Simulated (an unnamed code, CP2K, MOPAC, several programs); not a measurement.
Energy against volume for RbNaF2 as one 4-atom ordering (R-3m) on the rocksalt lattice, at fixed shape and fractional coordinates, computed by several methods (PBE and r2SCAN, where shown, with plane waves in the unnamed code); the cell shown is that of r2SCAN. With free coordinates or axes held, a curve is too stiff, and on another method's shape its minimum isn't the method's own volume. The symmetry is R-3m (No. 166, trigonal); a = 3.574 Å, c = 18.205 Å in the conventional setting, 16.78 Å³ an atom. Around Na lie 6 F at 2.40 Å; around Rb lie 6 F at 2.74 Å; around F lie 3 Na at 2.40 Å and 3 Rb at 2.74 Å. Simulation only: spin-unpolarised, and no claim that this is the phase found in nature. Energies count from each curve's lowest point; fits are third-order Birch-Murnaghan.

```cif
data_structure
_symmetry_space_group_name_H-M 'P 1'
_symmetry_Int_Tables_number 1
_cell_length_a 6.4094
_cell_length_b 6.4094
_cell_length_c 6.4094
_cell_angle_alpha 32.375
_cell_angle_beta 32.375
_cell_angle_gamma 32.375
_cell_volume 67.12
loop_
_atom_site_label
_atom_site_type_symbol
_atom_site_fract_x
_atom_site_fract_y
_atom_site_fract_z
_atom_site_occupancy
Na1 Na 0.00000 0.00000 0.00000 1
Rb1 Rb 0.50000 0.50000 0.50000 1
F1 F 0.26547 0.26547 0.26547 1
F2 F 0.73453 0.73453 0.73453 1
```

r2SCAN, on the shape of its own relaxed cell:
```tsv
V (Å³/atom)	E (meV/atom)
15.772	8.73
16.275	2.09
16.779	0.00
17.282	1.72
17.785	6.63
```
V₀ = 16.79 Å³ an atom and B₀ = 40 GPa.

PBE/DZVP (CP2K), on the shape of the cell shown:
```
V (Å³/atom)  E (meV/atom)
     14.765         81.31
     15.772         31.18
     16.779          8.95
     17.785          0.00
     18.792          3.52
```
The points scatter about a smooth fit, a numerical artefact, so no fit is quoted.

PBE/SZV (CP2K), on the shape of the cell shown:
```
V (Å³/atom)  E (meV/atom)
     14.765        179.31
     15.772         93.23
     16.779         43.44
     17.785         13.12
     18.792          0.00
```
The lowest point is an end point, so the minimum isn't bracketed.

**Question.** PBE, on the shape of its own relaxed cell, gives
```csv
V (Å³/atom),E (meV/atom)
16.862,7.47
17.400,1.77
17.938,0.00
18.476,1.55
19.014,5.88
```
What equilibrium volume and bulk modulus follow?

**Answer.** V₀ = 17.94 Å³ an atom and B₀ = 33 GPa.

PM7 (MOPAC), on the shape of the cell shown, as a cluster of 108 atoms at the zone centre:

| V (Å³/atom) | E (meV/atom) |
| --- | --- |
| 14.765 | 369.14 |
| 15.772 | 223.43 |
| 16.779 | 122.07 |
| 17.785 | 52.38 |
| 18.792 | 0.00 |

The lowest point is an end point, so the minimum isn't bracketed.

Wall times, where recorded: PBE single point in the unnamed code (5 runs, 4 atoms), 2.4 to 2.7 s each on 2 threads; r2SCAN single point in the unnamed code (5 runs, 4 atoms), 11 to 12 s each on 2 threads. They ran on Arm Neoverse N1. Each time covers all that its run computed. The hosts were shared, so the times are rough. The unnamed code was a development build.
